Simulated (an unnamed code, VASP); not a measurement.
# BeSe in VASP and in the unnamed code

File POSCAR:

```
BeSe
1.0
    0.0000000000      2.5307051843      2.5307051843
    2.5307051843      0.0000000000      2.5307051843
    2.5307051843      2.5307051843      0.0000000000
Be Se
1 1
Direct
    0.0000000000      0.0000000000      0.0000000000
    0.2500000000      0.2500000000      0.2500000000
```

File INCAR.step1:

```
SYSTEM = BeSe
  PREC = Accurate
  ENCUT = 520
  ISMEAR = 0
  SIGMA = 0.01
  LREAL = .False.
  LASPH = .True.
  NELM = 100
  NBANDS = 11
  GGA = PE
  ALGO = Normal
  EDIFF = 1E-4
  LWAVE = .True.
  LCHARG = .False.
```

INCAR.step2

```
SYSTEM = BeSe
  PREC = Accurate
  ENCUT = 520
  EDIFF = 1E-6
  ISMEAR = 0
  SIGMA = 0.01
  LREAL = .False.
  LASPH = .True.
  NELM = 100
  ALGO = Normal
  ISIF = 2
  LWAVE = .False.
  LCHARG = .False.
  METAGGA = R2SCAN
  LMIXTAU = .True.
  NBANDS = 11
  ISTART = 1
```

Contents of KPOINTS:

```
Automatic mesh
0
Gamma
  8 8 8
  0 0 0
```

Input for the unnamed code:

```yaml
crystal:
  lattice:
    - [0.0, 2.5307051843, 2.5307051843]
    - [2.5307051843, 0.0, 2.5307051843]
    - [2.5307051843, 2.5307051843, 0.0]
  atoms:
    - { symbol: Be, position: [0.0, 0.0, 0.0] }
    - { symbol: Se, position: [0.25, 0.25, 0.25] }
kpoints:
  mp_grid: { grid: [8, 8, 8] }
  band_path:
    path:
      - [0.0, 0.0, 0.0]
      - [-0.5, -0.5, 0.0]
      - [-0.375, -0.375, 0.25]
      - [-0.375, 0.0, 0.375]
      - [0.0, 0.0, 0.5]
      - [-0.5, -0.25, 0.25]
      - [0.0, 0.5, 0.5]
    npoints: 1
hamiltonian:
  xc: r2scan
scf:
  occupations: { method: fixed }
  n_extra_bands: 4
output:
  forces: true
  stress: true
  eigenvalues: true
```

Change from the starting cell: hydrostatic strain -1.9%.

Alike in both runs: task single point; functional r2SCAN; k mesh 8 × 8 × 8; no spin polarisation.

|  | VASP | unnamed code |
| --- | --- | --- |
| version | VASP 6.6.1 | unnamed code |
| potentials or method | VASP PAW PBE potentials, release 64 (Be, Se) | plane waves, PAW |
| plane-wave cutoff (eV) | 520 | 500 |
| occupations | gaussian, width 0.01 eV | fixed |
| valence electrons in the cell | 8 | 18 |

The unnamed code gave:

* gap on the k mesh at the Fermi level (eV): 2.99
* pressure (GPa): 5.3

Question: Which values does VASP return?

Answer: gap on the k mesh at the Fermi level (eV): 2.99; pressure (GPa): 5.7.

The two sets of potentials don't hold the same shells in valence.

Caveats: the PAW data sets were made with another functional, which shifts forces and pressure a little (VASP). A k mesh can miss the band edges.

Run times:

|  | VASP | unnamed code |
| --- | --- | --- |
| wall time | not given | 3 s |
| run on | 1 core | 4 threads |
| processor | Intel Xeon 6975P-C (Granite Rapids) | not recorded |
| launch command | `mpirun -np 1 vasp_std > vasp.out` | `dft run input.yaml --threads 4 --pin off --max-ram 3686MiB --backend cpu --events-out ev --progress --plain --runs-dir out` |

Each time is that of a single run on a shared host, so it is rough. A run may also have computed things that aren't shown. The unnamed code was a development build. These times show the scale of the cost.
